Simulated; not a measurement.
All numbers below come from DFT PBE, scalar-relativistic, plane waves, PAW. All cells share a 420 eV cutoff and Γ-centred k meshes spaced about 0.3 Å⁻¹ or finer (0.25 for metals, 2π included). No spin polarisation.

All energies are static (0 K, no zero-point motion).

Compare these two cells of Cd3O2, each relaxed at this level.

A.

Space group R-3m:H (No. 166). a = 3.366 Å, b = 3.366 Å, c = 23.739 Å, α = 90.00°, β = 90.00°, γ = 120.00°
```json
{"atom": "Cd", "site": "6c", "symmetry": "3m", "x": "0.0000", "y": "0.0000", "z": "0.7845"}
{"atom": "Cd", "site": "3a", "symmetry": "-3m", "x": "0.0000", "y": "0.0000", "z": "0.0000"}
{"atom": "O", "site": "6c", "symmetry": "3m", "x": "0.6667", "y": "0.3333", "z": "0.7247"}
```

B.

Space group P-3m1 (No. 164). a = 3.359 Å, b = 3.359 Å, c = 7.993 Å, α = 90.00°, β = 90.00°, γ = 120.00°
```tsv
atom	site	symmetry	x	y	z
Cd	1a	-3m.	0.0000	0.0000	0.0000
Cd	2d	3m.	0.6667	0.3333	0.3509
O	2d	3m.	0.6667	0.3333	0.8261
```

**Question.** Which is lower in energy, and by how much?

**Answer.** A is lower, by 25 meV/atom. A has the anti-tetradymite type, space group R-3m (No. 166), 15.5 Å³/atom and no gap on its mesh; B has space group P-3m1 (No. 164), 15.6 Å³/atom and no gap. Counting O atoms around Cd (those within 1.25 times the shortest such distance or 1.15 times the sum of covalent radii, 1.27 where that leaves under three; a slash parts the counts of unlike sites), A and B both have Cd 3/6. Both come from trial cells of a structure search.

For metals, differences of a few meV/atom aren't resolved. Trial moments fell under 0.15 μB along the way in R-3m and P-3m1; another start might hold them. Cells relaxed within their symmetry can be saddle points.

Wall time of the runs, where recorded: PBE single point (4 runs, 5 atoms), 8.8 to 19 s each on one thread; PBE cell relaxation (2 runs, 5 atoms), 58 s to 2.2 min each on one thread; PBE phonon run, 17 min on 3 threads. They ran on Arm Neoverse V2. Launch command of the longest: `dft run input.yaml --threads 3 --pin off --max-ram 7680MiB --backend cpu --events-out ev --progress --plain --runs-dir out`. This isn't a like-for-like benchmark. The hosts were shared with other jobs. The program was a development build.
